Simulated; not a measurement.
AgAlO2 as one 4-atom ordering (R-3m) on the rocksalt lattice, relaxed with r2SCAN, was run in a PAW code under altered settings. All numbers are computed, without spin polarisation but where a row says otherwise.

```
Ag Al O
1.0
     1.42970    0.82544    5.88759
    -1.42970    0.82544    5.88759
     0.00000   -1.65088    5.88759
Ag Al O
1 1 2
Direct
  0.00000 0.00000 0.00000
  0.50000 0.50000 0.50000
  0.22197 0.22197 0.22197
  0.77803 0.77803 0.77803
```

The base run's other keys:
```yaml
kpoints:
  mp_grid: { grid: [4, 4, 4] }
hamiltonian:
  xc: hse06
scf:
  occupations: { method: fixed }
  n_extra_bands: 5
```

It takes 18 iterations with 811 plane waves at 420 eV and 13 k points, and leaves a mean stress of +0.18 GPa. The gap over this mesh is 2.466 eV. It ran on 4 threads of Arm Neoverse V2 (shared host).

Outcomes, with energy and stress as changes against the base:
```
                                 setting    outcome  ΔF (meV/atom)  Δ mean stress (GPa)  gap on the mesh (eV)  iterations  wall time
                      hamiltonian.xc: hf  converged              –                 +2.3                11.000          31      8.7 s
PBE hybrid, exx coeff 0.2, omega 0.5 1/Å  converged              –                 +2.0                 1.661          15      6.2 s
                    scf.n_extra_bands: 0  converged            0.0                  0.0                 2.466          15      5.9 s
```
A dash marks a value that wasn't obtained or can't be compared. Stress is positive in compression. The base took 7.3 s.

- hamiltonian.xc: hf. The mean stress moves by +2.3 GPa and the gap on the mesh by +8.534 eV (to 11.000). It's another functional on the same cell, so totals aren't comparable.
- PBE hybrid, exx coeff 0.2, omega 0.5 1/Å. That is 20 % exact exchange, screened with ω = 0.5 1/Å, against HSE06's 25 % screened at 0.208 1/Å. The mean stress moves by +2.0 GPa and the gap on the mesh by -0.805 eV (to 1.661). Totals of different functionals aren't comparable.

Within 1 meV an atom, 0.1 GPa and 0.005 eV of the base stay: scf.n_extra_bands: 0.

Spin-orbit coupling is left out.

The stress of a hybrid is loosely converged in these runs.

The meshes of the hybrids are coarse, so their gaps aren't converged to the digits shown.
